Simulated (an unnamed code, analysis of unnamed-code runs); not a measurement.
# Mn on the Ga site in GaP: charge-transition level, r2SCAN

Aim: the charge-transition level of the Mn on the Ga site in GaP, to be set beside the measurement. Set-up: r2SCAN, 64-site cell, r2SCAN lattice, 500 eV, k: the single point 1/4 1/4 1/4 then 2x2x2 shifted 0.5 0.5 0.5. The model is a cell of 64 host atoms with 1 Ga taken out and 1 Mn put in. The level is the Fermi energy at which two charge states have equal formation energy, after a correction for the images of the charge. A meta-GGA costs about twice a GGA and mends lattice constants and part of the gap.

Measured beforehand: (0/-1) level above the valence-band top: 0.4 eV, by temperature-dependent Hall effect (quoted in “Electronic structure of transition-atom impurities in GaP”, 1985, V. A. Singh and Alex Zunger, quoting earlier work (1976)). The runs below try to reproduce this.

Method: plane-wave PAW DFT, r2SCAN; relaxation of all atoms of a defect supercell, in the unnamed code.

## 1. The starting structure

The cell holds 64 atoms: 31 Ga, 32 P and 1 Mn. Its edges and angles: a = 10.901 Å, b = 10.901 Å, c = 10.901 Å, α = 90.0°, β = 90.0°, γ = 90.0°. It derives from GaP (space group F-43m). Nearest the centre at fractional (0.500, 0.500, 0.500): Mn57 at 0.00 Å, P16 at 2.36 Å, P38 at 2.36 Å, P23 at 2.36 Å, P61 at 2.36 Å, Ga34 at 3.85 Å, Ga19 at 3.85 Å, Ga12 at 3.85 Å.

The host's primitive cell comes from a first run (plane-wave PAW DFT, r2SCAN; relaxation of the host's cell and atoms): vectors of 3.854, 3.854 and 3.854 Å. That is 20.24 Å³ an atom. The supercell is built on it.

## 2. Relaxation, charge 0

Every later number rests on the structure around the defect, so the atoms are relaxed at the host's lattice first.

Contents of relax0/input.yaml:

```yaml
relax:
  f_tol: 0.02
  max_steps: 80
  random_displacement: { amplitude: 0.05, seed: 735 }
crystal:
  lattice:
    - [10.901, 0.0, 0.0]
    - [0.0, 0.0, -10.901]
    - [0.0, 10.901, 0.0]
  atoms:
    - { symbol: Ga, position: [0.0, 0.0, 0.0] }
    - { symbol: Ga, position: [0.0, 0.25, 0.25] }
    - { symbol: Ga, position: [0.25, 0.0, 0.25] }
    - { symbol: Ga, position: [0.25, 0.25, 0.0] }
    - { symbol: P, position: [0.125, 0.125, 0.125] }
    - { symbol: P, position: [0.125, 0.375, 0.375] }
    - { symbol: P, position: [0.375, 0.125, 0.375] }
    - { symbol: P, position: [0.375, 0.375, 0.125] }
    - { symbol: Ga, position: [0.0, 0.0, 0.5] }
    - { symbol: Ga, position: [0.0, 0.25, 0.75] }
    - { symbol: Ga, position: [0.25, 0.0, 0.75] }
    - { symbol: Ga, position: [0.25, 0.25, 0.5] }
    - { symbol: P, position: [0.125, 0.125, 0.625] }
    - { symbol: P, position: [0.125, 0.375, 0.875] }
    - { symbol: P, position: [0.375, 0.125, 0.875] }
    - { symbol: P, position: [0.375, 0.375, 0.625] }
    - { symbol: Ga, position: [0.0, 0.5, 0.0] }
    - { symbol: Ga, position: [0.0, 0.75, 0.25] }
    - { symbol: Ga, position: [0.25, 0.5, 0.25] }
    - { symbol: Ga, position: [0.25, 0.75, 0.0] }
    - { symbol: P, position: [0.125, 0.625, 0.125] }
    - { symbol: P, position: [0.125, 0.875, 0.375] }
    - { symbol: P, position: [0.375, 0.625, 0.375] }
    - { symbol: P, position: [0.375, 0.875, 0.125] }
    - { symbol: Ga, position: [0.0, 0.5, 0.5] }
    - { symbol: Ga, position: [0.0, 0.75, 0.75] }
    - { symbol: Ga, position: [0.25, 0.5, 0.75] }
    - { symbol: Ga, position: [0.25, 0.75, 0.5] }
    - { symbol: P, position: [0.125, 0.625, 0.625] }
    - { symbol: P, position: [0.125, 0.875, 0.875] }
    - { symbol: P, position: [0.375, 0.625, 0.875] }
    - { symbol: P, position: [0.375, 0.875, 0.625] }
    - { symbol: Ga, position: [0.5, 0.0, 0.0] }
    - { symbol: Ga, position: [0.5, 0.25, 0.25] }
    - { symbol: Ga, position: [0.75, 0.0, 0.25] }
    - { symbol: Ga, position: [0.75, 0.25, 0.0] }
    - { symbol: P, position: [0.625, 0.125, 0.125] }
    - { symbol: P, position: [0.625, 0.375, 0.375] }
    - { symbol: P, position: [0.875, 0.125, 0.375] }
    - { symbol: P, position: [0.875, 0.375, 0.125] }
    - { symbol: Ga, position: [0.5, 0.0, 0.5] }
    - { symbol: Ga, position: [0.5, 0.25, 0.75] }
    - { symbol: Ga, position: [0.75, 0.0, 0.75] }
    - { symbol: Ga, position: [0.75, 0.25, 0.5] }
    - { symbol: P, position: [0.625, 0.125, 0.625] }
    - { symbol: P, position: [0.625, 0.375, 0.875] }
    - { symbol: P, position: [0.875, 0.125, 0.875] }
    - { symbol: P, position: [0.875, 0.375, 0.625] }
    - { symbol: Ga, position: [0.5, 0.5, 0.0] }
    - { symbol: Ga, position: [0.5, 0.75, 0.25] }
    - { symbol: Ga, position: [0.75, 0.5, 0.25] }
    - { symbol: Ga, position: [0.75, 0.75, 0.0] }
    - { symbol: P, position: [0.625, 0.625, 0.125] }
    - { symbol: P, position: [0.625, 0.875, 0.375] }
    - { symbol: P, position: [0.875, 0.625, 0.375] }
    - { symbol: P, position: [0.875, 0.875, 0.125] }
    - { symbol: Mn, position: [0.5, 0.5, 0.5], spin: 4.0 }
    - { symbol: Ga, position: [0.5, 0.75, 0.75] }
    - { symbol: Ga, position: [0.75, 0.5, 0.75] }
    - { symbol: Ga, position: [0.75, 0.75, 0.5] }
    - { symbol: P, position: [0.625, 0.625, 0.625] }
    - { symbol: P, position: [0.625, 0.875, 0.875] }
    - { symbol: P, position: [0.875, 0.625, 0.875] }
    - { symbol: P, position: [0.875, 0.875, 0.625] }
  host:
    repeats: [2, 2, 2]
    atoms:
      - { symbol: Ga, position: [0.0, 0.0, 0.0] }
      - { symbol: Ga, position: [0.0, 0.5, 0.5] }
      # ... 6 more atoms of the perfect host
basis:
  ecutwfc: 500
  xc_grid: 2
hamiltonian:
  xc: r2scan
kpoints:
  mp_grid: { grid: [1, 1, 1], shift: [0.25, 0.25, 0.25] }
magnetization:
  spin_polarized: true
  initial_magnetization: 4
  spin_locking: { lock_magnetization: hard }
scf:
  occupations: { method: fermi_dirac, width: 0.01 }
  max_iter: 120
output:
  forces: true
  charged_corrections:
    epsilon: 10.68
    static_epsilon: 12.72
    defect_position: [0.5, 0.5, 0.5]
checkpoint:
  write: "../relax0.run"
  compress: false
  write_wavefunctions: true
  write_every: 100000
```

Launch:

```sh
dft run input.yaml --threads 4 --pin off --max-ram 7536MiB --backend cpu --events-out ev --progress --plain --runs-dir out
```

Numbers of over 12 decimals in the logs are rounded to 6 here.

The program printed:

```text
[... repeated set-up lines and file paths are left out, and long positions are rounded to six places ...]
Warning: This run holds its total moment fixed (magnetization.spin_locking.lock_magnetization: hard) and mixes its density by anderson or broyden (scf.mixing.algorithm, typed or taken by auto). [...]
Engine: dft, aarch64-unknown-linux-gnu
Pseudopotentials: kind: paw
Pseudopotential: Ga, paw, valence charge 13, recommended cutoff 500 eV (meta_gga), Ga.paw
Pseudopotential: P, paw, valence charge 5, recommended cutoff 500 eV (meta_gga), P.paw
Pseudopotential: Mn, paw, valence charge 15, recommended cutoff 500 eV (meta_gga), Mn.paw
Functional definition: r2SCAN
  parameter k0 = 0.174
  parameter k1 = 0.065
  parameter a1 = 4.9479
  exchange = r2scan_x(k0 = k0, k1 = k1, a1 = a1)
  correlation = r2scan_c
Crystal: 64 atoms, lattice volume = 1295.385 Å³
Basis set: ecut = 500 eV, 32987 PW (Γ), exchange–correlation on 160×160×160 points (8 copies of the dense FFT grid, shifted against one another)
Bands: 355, of which v1, the nominal top of the filled ones, is band 289 counted from 1 (288 counted from 0)
Symmetry: 1 space group operations
k-points: 1
Non-local potential: Ga, projectors of the file, l = 0: 2, l = 1: 2, l = 2: 3, l = 3: 1
Non-local potential: P, projectors of the file, l = 0: 2, l = 1: 2, l = 2: 2
Non-local potential: Mn, projectors of the file, l = 0: 3, l = 1: 2, l = 2: 3, l = 3: 1
PAW form: soft (Blöchl's): semilocal exchange-correlation on the pseudo side does not see the compensation charge
PAW frozen core: Ga, regenerated for the run's functional (the file was generated under x = pbe(κ = 0.804, μ = 0.219515), c = pbe(β = 0.066725))
PAW frozen core: P, regenerated for the run's functional (the file was generated under x = pbe(κ = 0.804, μ = 0.219515), c = pbe(β = 0.066725))
PAW frozen core: Mn, regenerated for the run's functional (the file was generated under x = pbe(κ = 0.804, μ = 0.219515), c = pbe(β = 0.066725))
PAW one-centre angular grid: Ga, 590 points (default); XC on 160 Gauss nodes
PAW one-centre angular grid: P, 302 points (default); XC on 160 Gauss nodes
PAW one-centre angular grid: Mn, 590 points (default); XC on 160 Gauss nodes
Initial density: superposition of atomic densities (chi_scale 0.1, normalization cell, long waves kept (reshape's long-wave potential 0.20 eV rms))
Starting moments: Σ|m| = 4 μB on 1 of 64 sites
Initial wavefunctions: pseudopotential atomic-orbital guess
Functional: x = r2scan, c = r2scan; τ floored in thin density (d = 2e-4 eV/Å³)
SCF iter   1: F=—  HF=-145729.846475 eV  |F-HF|=—  |Δ(HF+E_count)|=         —  Δρ=2.66e-2 (↑2.66e-2 ↓2.33e-2)  dr2=4.31e1  dr2_τ=1.33e-1  dr2_m=2.88e-1  M=4.000 μB ∫|m|=5.144 μB  β_m=1.00  ethr=3.10e-3  ⟨swp⟩=7.5  Hψ=2898  notcnv=0
preconditioner: auto → Resta (q_TF=auto, 2.385 Å⁻¹)  ε∞=4.1  [insulator: Δε(μ)=0.029 eV  Ē_g=13.925 eV  σ=0.010 eV  W_gap=0.62  n_scr=304 (ndim 8)  ℏωp=24.6 eV  f_vac=0.000  D(μ)=30.94/eV (n_scr^D=202)  ε∞_Penn≈4.1]
spin=Collinear: Resta preconditioning applied to the charge; magnetization (m = ρ↑ − ρ↓) channel mixes plain (no charge-response kernel on spin).
SCF iter   2: F=—  HF=-145727.355721 eV  |F-HF|=—  |Δ(HF+E_count)|=    2.49e0  Δρ=1.73e-2 (↑1.69e-2 ↓1.73e-2)  dr2=1.57e1  dr2_τ=2.03e-2  dr2_m=4.13e-2  M=4.000 μB ∫|m|=5.170 μB  β_m=1.00  ethr=3.10e-3  ⟨swp⟩=3.0  Hψ=1414  notcnv=0  defer=122  κ⁻¹=1.0e0(r=1)
SCF iter   3: F=—  HF=-145726.853940 eV  |F-HF|=—  |Δ(HF+E_count)|=   5.02e-1  Δρ=9.58e-3 (↑9.58e-3 ↓9.56e-3)  dr2=3.96e0  dr2_τ=8.83e-3  dr2_m=2.88e-3  M=4.000 μB ∫|m|=5.243 μB  β_m=1.00  ethr=2.72e-3  ⟨swp⟩=2.5  Hψ=798  notcnv=0  defer=122  κ⁻¹=8.8e-2(r=2)
SCF iter   4: F=—  HF=-145727.082011 eV  |F-HF|=—  |Δ(HF+E_count)|=   2.28e-1  Δρ=3.55e-3 (↑3.52e-3 ↓3.55e-3)  dr2=5.85e-1  dr2_τ=1.26e-3  dr2_m=7.86e-3  M=4.000 μB ∫|m|=5.246 μB  β_m=1.00  ethr=6.85e-4  ⟨swp⟩=3.5  Hψ=943  notcnv=0  defer=118  κ⁻¹=1.2e-2(r=3)
SCF iter   5: F=—  HF=-145727.175020 eV  |F-HF|=—  |Δ(HF+E_count)|=   9.30e-2  Δρ=1.53e-3 (↑1.53e-3 ↓1.36e-3)  dr2=1.13e-1  dr2_τ=4.94e-4  dr2_m=4.77e-3  M=4.000 μB ∫|m|=5.198 μB  β_m=1.00  ethr=1.01e-4  ⟨swp⟩=2.5  Hψ=1310  notcnv=0  defer=118  κ⁻¹=1.9e-3(r=4)
SCF iter   6: F=—  HF=-145727.180703 eV  |F-HF|=—  |Δ(HF+E_count)|=         —  Δρ=6.36e-4 (↑6.24e-4 ↓6.36e-4)  dr2=2.51e-2  dr2_τ=7.21e-5  dr2_m=6.70e-4  M=4.000 μB ∫|m|=5.188 μB  β_m=1.00  ethr=1.96e-5  ⟨swp⟩=3.0  Hψ=1312  notcnv=0  defer=118  κ⁻¹=1.9e-3(r=4)
SCF iter   7: F=—  HF=-145727.182879 eV  |F-HF|=—  |Δ(HF+E_count)|=   2.18e-3  Δρ=4.23e-4 (↑4.14e-4 ↓4.23e-4)  dr2=1.13e-2  dr2_τ=3.64e-5  dr2_m=1.96e-5  M=4.000 μB ∫|m|=5.192 μB  β_m=1.00  ethr=4.34e-6  ⟨swp⟩=2.0  Hψ=723  notcnv=0  defer=118  κ⁻¹=1.7e-4(r=5)
SCF iter   8: F=—  HF=-145727.186357 eV  |F-HF|=—  |Δ(HF+E_count)|=   3.48e-3  Δρ=2.05e-4 (↑2.05e-4 ↓1.80e-4)  dr2=1.62e-3  dr2_τ=1.24e-5  dr2_m=2.75e-5  M=4.000 μB ∫|m|=5.201 μB  β_m=1.00  ethr=1.96e-6  ⟨swp⟩=2.0  Hψ=1302  notcnv=0  defer=118  κ⁻¹=7.8e-6(r=6)
SCF iter   9: F=—  HF=-145727.186701 eV  |F-HF|=—  |Δ(HF+E_count)|=   3.44e-4  Δρ=1.37e-4 (↑1.37e-4 ↓1.31e-4)  dr2=5.61e-4  dr2_τ=2.28e-6  dr2_m=2.25e-5  M=4.000 μB ∫|m|=5.200 μB  β_m=1.00  ethr=2.81e-7  ⟨swp⟩=2.0  Hψ=1297  notcnv=0  defer=118  κ⁻¹=6.6e-6(r=7)
SCF iter  10: F=—  HF=-145727.187039 eV  |F-HF|=—  |Δ(HF+E_count)|=   3.38e-4  Δρ=6.00e-5 (↑6.00e-5 ↓5.71e-5)  dr2=1.27e-4  dr2_τ=5.84e-7  dr2_m=1.79e-6  M=4.000 μB ∫|m|=5.201 μB  β_m=1.00  ethr=9.71e-8  ⟨swp⟩=2.0  Hψ=1298  notcnv=0  defer=118  κ⁻¹=1.5e-6(r=8)
SCF iter  11: F=—  HF=-145727.187080 eV  |F-HF|=—  |Δ(HF+E_count)|=   4.08e-5  Δρ=2.03e-5 (↑1.75e-5 ↓2.03e-5)  dr2=1.30e-5  dr2_τ=1.33e-7  dr2_m=3.29e-7  M=4.000 μB ∫|m|=5.201 μB  β_m=1.00  ethr=2.20e-8  ⟨swp⟩=2.0  Hψ=1343  notcnv=0  defer=118  κ⁻¹=3.5e-7(r=8)
SCF iter  12: F=—  HF=-145727.187090 eV  |F-HF|=—  |Δ(HF+E_count)|=   1.05e-5  Δρ=1.20e-5 (↑1.20e-5 ↓8.10e-6)  dr2=4.26e-6  dr2_τ=3.20e-8  dr2_m=3.40e-7  M=4.000 μB ∫|m|=5.201 μB  β_m=1.00  ethr=2.25e-9  ⟨swp⟩=2.5  Hψ=1351  notcnv=0  defer=118  κ⁻¹=9.7e-7(r=8)
SCF iter  13: F=-145727.187092 eV  HF=-145727.187095 eV  |F-HF|=2.43e-6  |Δ(HF+E_count)|=   4.45e-6  Δρ=1.37e-5 (↑1.37e-5 ↓6.36e-6)  dr2=5.48e-6  dr2_τ=2.27e-8  dr2_m=3.25e-7  M=4.000 μB ∫|m|=5.201 μB  ethr=7.37e-10  ⟨swp⟩=2.0  Hψ=2521  notcnv=0
SCF 1 converged in 13 iterations: F = -145727.187092 eV  dr2 = 5.48e-6
  greatest PAW one-centre occupation: 1.003 electrons in one spin orbital (limit 2), on the Mn atom at site 56 (counted from 0), in its partial waves of l = 1
[...]
SCF iter   2: F=—  HF=-145728.127880 eV  |F-HF|=—  |Δ(HF+E_count)|=   1.50e-3  Δρ=1.63e-4 (↑1.63e-4 ↓9.71e-5)  dr2=6.22e-4  dr2_τ=1.60e-6  dr2_m=2.88e-5  M=4.000 μB ∫|m|=5.212 μB  β_m=1.00  ethr=1.04e-7  ⟨swp⟩=2.0  Hψ=1401  notcnv=0  defer=118  κ⁻¹=1.0e0(r=1)
SCF iter   3: F=—  HF=-145728.127926 eV  |F-HF|=—  |Δ(HF+E_count)|=   4.60e-5  Δρ=1.31e-4 (↑1.31e-4 ↓8.49e-5)  dr2=4.67e-4  dr2_τ=1.40e-6  dr2_m=1.12e-5  M=4.000 μB ∫|m|=5.212 μB  β_m=1.00  ethr=1.04e-7  ⟨swp⟩=2.0  Hψ=995  notcnv=0  defer=118  κ⁻¹=5.4e-2(r=2)
SCF iter   4: F=—  HF=-145728.127960 eV  |F-HF|=—  |Δ(HF+E_count)|=   3.41e-5  Δρ=5.03e-5 (↑2.62e-5 ↓5.03e-5)  dr2=5.57e-5  dr2_τ=5.21e-7  dr2_m=3.58e-6  M=4.000 μB ∫|m|=5.213 μB  β_m=1.00  ethr=8.09e-8  ⟨swp⟩=2.0  Hψ=1298  notcnv=0  defer=118  κ⁻¹=7.1e-3(r=3)
SCF iter   5: F=—  HF=-145728.127994 eV  |F-HF|=—  |Δ(HF+E_count)|=   3.34e-5  Δρ=1.56e-5 (↑1.40e-5 ↓1.56e-5)  dr2=1.06e-5  dr2_τ=5.75e-8  dr2_m=2.84e-7  M=4.000 μB ∫|m|=5.213 μB  β_m=1.00  ethr=9.64e-9  ⟨swp⟩=3.0  Hψ=1649  notcnv=0  defer=118  κ⁻¹=1.7e-3(r=4)
SCF iter   6: F=—  HF=-145728.127999 eV  |F-HF|=—  |Δ(HF+E_count)|=   5.04e-6  Δρ=9.25e-6 (↑9.18e-6 ↓9.25e-6)  dr2=3.63e-6  dr2_τ=1.37e-8  dr2_m=9.67e-9  M=4.000 μB ∫|m|=5.213 μB  β_m=1.00  ethr=1.84e-9  ⟨swp⟩=2.0  Hψ=1289  notcnv=0  defer=118  κ⁻¹=1.1e-3(r=5)
SCF iter   7: F=—  HF=-145728.128001 eV  |F-HF|=—  |Δ(HF+E_count)|=   1.76e-6  Δρ=3.62e-6 (↑3.62e-6 ↓2.94e-6)  dr2=4.60e-7  dr2_τ=2.67e-9  dr2_m=1.44e-8  M=4.000 μB ∫|m|=5.213 μB  β_m=1.00  ethr=6.28e-10  ⟨swp⟩=2.5  Hψ=1289  notcnv=0  defer=118  κ⁻¹=3.4e-4(r=6)
SCF iter   8: F=—  HF=-145728.128001 eV  |F-HF|=—  |Δ(HF+E_count)|=   1.68e-7  Δρ=1.35e-6 (↑1.28e-6 ↓1.35e-6)  dr2=7.18e-8  dr2_τ=6.88e-10  dr2_m=1.23e-9  M=4.000 μB ∫|m|=5.213 μB  β_m=1.00  ethr=7.95e-11  ⟨swp⟩=2.5  Hψ=1290  notcnv=0  defer=118  κ⁻¹=8.2e-5(r=7)
SCF iter   9: F=-145728.128001 eV  HF=-145728.128001 eV  |F-HF|=4.45e-9  |Δ(HF+E_count)|=   4.30e-8  Δρ=8.77e-7 (↑8.77e-7 ↓7.21e-7)  dr2=2.75e-8  dr2_τ=2.66e-10  dr2_m=1.49e-9  M=4.000 μB ∫|m|=5.213 μB  ethr=1.24e-11  ⟨swp⟩=2.0  Hψ=2585  notcnv=0
SCF 8 converged in 9 iterations: F = -145728.128001 eV  dr2 = 2.75e-8
relax step   8: F+E_penalty+E_count = -145728.12800076 eV  Δ(F+E_penalty+E_count) = -1.225e-4 eV  max|allowed force component| = 7.440e-3 eV/Å  Δτ_max = 0.0062 Å  (9 SCF iters, accepted)
NSCF: frozen V_eff on 1 k-points
the band table was solved once a step of the walk had ended and its energy, with any forces and stress, was formed, with the checks that follow a solve (2683 applications of the Hamiltonian). They found nothing against the state; [...]
iter 1 solved again at ethr=4.61e-12 eV; its pass at ethr=3.10e-3 eV (dr2=2.67e-8 eV) is discarded
SCF iter   1: F=—  HF=-145728.128001 eV  |F-HF|=—  |Δ(HF+E_count)|=         —  Δρ=8.64e-7 (↑8.64e-7 ↓7.25e-7)  dr2=2.69e-8  dr2_τ=2.64e-10  dr2_m=1.48e-9  M=4.000 μB ∫|m|=5.213 μB  β_m=1.00  ethr=4.61e-12  ⟨swp⟩=2.0  Hψ=2424  notcnv=0
SCF iter   2: F=-145728.128001 eV  HF=-145728.128001 eV  |F-HF|=3.26e-9  |Δ(HF+E_count)|=   6.78e-9  Δρ=6.05e-7 (↑6.05e-7 ↓5.22e-7)  dr2=1.63e-8  dr2_τ=1.12e-10  dr2_m=1.90e-10  M=4.000 μB ∫|m|=5.213 μB  ethr=4.61e-12  ⟨swp⟩=2.0  Hψ=2298  notcnv=0
SCF 9 converged in 2 iterations: F = -145728.128001 eV  dr2 = 1.63e-8
NSCF: frozen V_eff on 1 k-points
the band table was solved once a step of the walk had ended and its energy, with any forces and stress, was formed, with the checks that follow a solve (2092 applications of the Hamiltonian). They found nothing against the state; [...]
SCF converged after 2 iterations
Stability not checked: this state was not tested for a lower state beside it, because the mixer in use, unlike msr1, does not test its closes by its own steps (another_mixer; see scf.mixing.algorithm and scf.lower_state_search)
Magnetization: 4.0000 μB (291.0000 up, 287.0000 down)
Absolute magnetization: 5.2133 μB (∫|ρ↑−ρ↓|, with the PAW one-centre terms)
Spin contamination: 0.4903 ħ² per cell (⟨S²⟩ above its minimum at these occupations)
Per-site moments (μB) at R_I (Å): [(-0.000479363, 0.972229), (0.000567583, 0.971257), (0.000496569, 0.971359), [... 61 left out ...]
Free energy (F): -145728.128001 eV
Harris-Foulkes:  -145728.128001 eV  (|F-HF|=3.26e-9)
Internal energy: -145728.127881 eV  (E = F + TS)
E sigma→0 (E₀):  -145728.127941 eV
Entropy (-TS):   -0.000120 eV (-0.002 meV/atom)
Fermi energy:    7.075231 (↑ 7.075231, ↓ 7.646048) eV
--- Per-component energies (eV) ---
  E_band       = -2458.489514
  E_kinetic    = 6118.762571
  E_local      = -71010.274903  (includes V_loc(G=0)·N_el)
  E_nonlocal   = 14555.753248
  E_hartree    = 32759.283649
  E_xc         = -3916.827548
  E_vxc        = -4093.527418  (∫ρ·V_xc dr)
  E_paw        = -81862.688080  (= ΣΔE_a)
  E_vpaw       = -13748.169726  (= ΣTr[D̂ρ^β])
  E_aug_tail   = -0.001298  (compensation charges beyond the density's cutoff)
  E_vtau       = 200.401735  (kinetic-family band-sum trace: ∫τ·v_τ [+ j·A + Jᵃ·Aᵃ] dr)
  E_ewald      = -42348.700362
  E_core_change = -23.435158  (= ΣΔE_core)
  E_smearing   = -0.000120  (= −TS)
  E_closure    = -0.000000  (closes the sum)
  Σ components = -145728.128001   (vs F -145728.128001, Δ=0.00e0)
--- Forces (eV/Å), atoms counted from 1 ---
  atom   1  Ga    -0.00029367    -0.00059381     0.00079692
  atom   2  Ga    -0.00290638    -0.00238909     0.00366301
  [... 9 atoms left out ...]
  atom  12  Ga    -0.00042617    -0.00020049    -0.00481394
  [... 3 atoms left out ...]
  atom  16  P     -0.00536677     0.00259051    -0.00479905
  [... 2 atoms left out ...]
  atom  19  Ga     0.00022512    -0.00064114     0.00274669
  [... 3 atoms left out ...]
  atom  23  P     -0.00024476     0.00125367    -0.00222541
  [... 4 atoms left out ...]
  atom  28  Ga     0.00013873    -0.00117322     0.00500465
  [... 9 atoms left out ...]
  atom  38  P      0.00168377    -0.00522581    -0.00681702
  [... 3 atoms left out ...]
  atom  42  Ga    -0.00374574     0.00001173     0.00456258
  [... 1 atom left out ...]
  atom  44  Ga    -0.00145407     0.00570989    -0.00215614
  [... 12 atoms left out ...]
  atom  57  Mn     0.00284024    -0.00053333     0.00284925
  [... 3 atoms left out ...]
  atom  61  P     -0.00123889    -0.00237112    -0.00237588
  [... 3 atoms left out ...]
  max |Σ_I F_I| component: 3.93e-4 eV/Å
--- Band table (eV) ---
  k-point 0 ↑: bands = ["-77.7310", "-45.2448", "-45.1991", "-45.1661", [... 347 left out ...] "12.2105", "12.2229", "12.2460", "12.2523"]
  k-point 0 ↓: bands = ["-72.3126", "-39.9813", "-39.8213", "-39.6241", [... 347 left out ...] "12.2309", "12.2444", "12.3026", "12.3063"]
--- Relaxed structure (8 steps of the walk, 8 accepted, 0 SCFs on fresh bases) ---
  F+E_penalty+E_count = -145728.12800076 eV   max|allowed force component| = 7.440e-3 eV/Å
  atoms:
    - { symbol: Ga, position: [-0.000515, 5.682354391617878e-5, 0.000400] }
    - { symbol: Ga, position: [-0.000225, 0.251110, 0.251392] }
    [... 9 atoms left out ...]
    - { symbol: Ga, position: [0.249562, 0.249056, 0.501243] }
    [... 3 atoms left out ...]
    - { symbol: P, position: [0.376381, 0.370126, 0.625849] }
    [... 2 atoms left out ...]
    - { symbol: Ga, position: [0.249589, 0.501566, 0.249745] }
    [... 3 atoms left out ...]
    - { symbol: P, position: [0.375471, 0.626133, 0.371307] }
    [... 4 atoms left out ...]
    - { symbol: Ga, position: [0.250876, 0.749918, 0.499606] }
    [... 9 atoms left out ...]
    - { symbol: P, position: [0.622908, 0.372482, 0.374676] }
    [... 3 atoms left out ...]
    - { symbol: Ga, position: [0.499439, 0.248220, 0.752478] }
    [... 1 atom left out ...]
    - { symbol: Ga, position: [0.748527, 0.250182, 0.502024] }
    [... 12 atoms left out ...]
    - { symbol: Mn, position: [0.496505, 0.499335, 0.499281] }
    [... 3 atoms left out ...]
    - { symbol: P, position: [0.624101, 0.624305, 0.624837] }
    [... 3 atoms left out ...]
```

It took 22 min on 4 threads of Arm Neoverse V1, shared host; peak memory 6.3 GiB; 86 min of CPU time.

[end of part 1 of 2]

[Logs are printed without paths, hosts, clocks, repeated set-up lines and the standing remarks that a program may print on its own settings, such as how far it seeks lower states.]

[Hosts, paths, dates, database ids (printed as entryN), source tags and the programs' standing remarks are cut or masked in the printed files.]

[For some hosts the program warned that the k-mesh of the response run may be too coarse for force constants and the static dielectric constant; such warnings are not shown here.]
